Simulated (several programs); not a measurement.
## What each method gives for NaI (honeycomb monolayer)

A free-standing honeycomb monolayer of NaI, relaxed with r2SCAN in the unnamed code, was computed with several methods. In-plane lattice: a = 5.196 Å, b = 5.196 Å, γ = 120.0°; thickness between the outer nuclei 0.01 Å. Na is surrounded by 3 I at 3.00 Å; I is surrounded by 3 Na at 3.00 Å. The structure was generated, not taken from experiment, and needn't be the ground state; spin polarisation is off.

```
CELL_PARAMETERS angstrom
5.19559 0.00000 0.00000
-2.59779 4.49951 0.00000
0.00000 0.00000 24.60000
ATOMIC_POSITIONS crystal
Na 0.33333 0.66667 0.33316
I 0.66667 0.33333 0.33351
```
The sheet repeats along a and b alone.

Gaps and times are for a single point on this cell. Times are rough, from shared hosts (AMD EPYC 7R13 Processor; Arm Neoverse V1; NVIDIA H100 80GB HBM3). Each method has its own mesh and cell size. PM6 (MOPAC), PM7 (MOPAC), GFN1-xTB (tblite), GFN2-xTB (tblite) treat a cluster of cells at its zone centre, which samples few k points: where these miss a band edge, the gap comes out too large for that reason alone. Gaps from k meshes are read at a limited set of points (mesh, symmetry points, PBE's band edges), so each method's own least gap may be somewhat smaller. Force fields have no electrons; where one was fitted to this phase, its volume and modulus reflect the fit. xTB and the PM methods were fitted mostly to molecules, and can miss a solid's gap by electronvolts. Minimal bases can be far off for gaps. Times of the plane-wave ladder aren't listed, since it ran on unlike processors and cards. GLLB-SC's gap includes the derivative discontinuity. d marks a direct gap, i an indirect one (no mark: not told apart), a dash a value that wasn't computed or didn't pass its checks.

| method | kind | gap (eV) | atoms computed | processor time |
| --- | --- | --- | --- | --- |
| PM7 (MOPAC) | semi-empirical | 13.31 | cluster | – |
| ffield.eim (LAMMPS) | force field | – | 2 | – |
| PM6 (MOPAC) | semi-empirical | 8.52 | cluster | – |
| GFN1-xTB (tblite) | tight binding | 3.09 | cluster | – |
| GFN2-xTB (tblite) | tight binding | 4.93 | cluster | – |
| light PBE (260 eV and a coarse mesh) | light plane-wave | 4.07 i | 2 | 3.4 s |
| PBE+SOC | semilocal | 3.93 i | 2 | – |
| LDA | semilocal | 3.92 i | 2 | – |
| PBE/single zeta (GPAW) | small basis | 3.84 i | 2 | – |
| PBE | semilocal | 4.08 i | 2 | – |
| HSE06 | hybrid | 5.08 i | 2 | – |
| PBE0 | hybrid | 5.79 i | 2 | – |
| LC-ωPBE | hybrid | 9.80 i | 2 | – |
| r2SCAN | semilocal | 4.86 i | 2 | – |
| HSE06+SOC | hybrid | 4.91 i | 2 | – |
| r2SCANh | hybrid | 5.41 i | 2 | – |
| GLLB-SC (GPAW) | model potential | 8.95 | 2 | – |

Against HSE06 (5.08 eV) and with closed or daggered gaps left aside, the nearest gap at the points sampled is that of GFN2-xTB (tblite) (-0.15 eV) and the farthest that of PM7 (MOPAC) (+8.23 eV). HSE06 is only a yardstick of convenience: for gaps this wide it usually falls short of measured ones, so a larger value can be the better one.

Only the rows marked +SOC include spin-orbit coupling.
